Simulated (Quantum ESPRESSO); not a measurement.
Crystal: AlCl.

```
Al Cl
1.0
     3.97988    0.00000    0.00000
    -1.98994    3.44668    0.00000
     0.00000    0.00000    6.52858
Al Cl
2 2
Direct
  0.33333 0.66667 0.00000
  0.66667 0.33333 0.50000
  0.33333 0.66667 0.38500
  0.66667 0.33333 0.88500
```

The cell was built by a generator and needn't be a form met in nature.

Program: Quantum ESPRESSO 7.5. Alike in all runs: task dielectric tensor; level PBEsol; potentials or basis PseudoDojo 0.4.1 SR PBEsol standard; no spin polarisation; cell as given; cutoff (eV) 789; smearing fermi-dirac 0.05 eV. Hardware: 1 thread of Intel(R) Xeon(R) Platinum 8259CL CPU @ 2.50GHz (Skylake/Cascade Lake), on a shared host.

Order these runs on this cell by their wall time, lowest first.
A. k mesh 8 × 8 × 4, shifted; mesh quality not flagged
B. k mesh 6 × 6 × 2, shifted; mesh quality coarse
C. k mesh 2 × 2 × 2, shifted; mesh quality coarse

C (34 s), B (110 s), A (310 s).

Caveats: some runs use coarse meshes; the cell is more than 3 GPa from zero pressure, which shifts response properties.
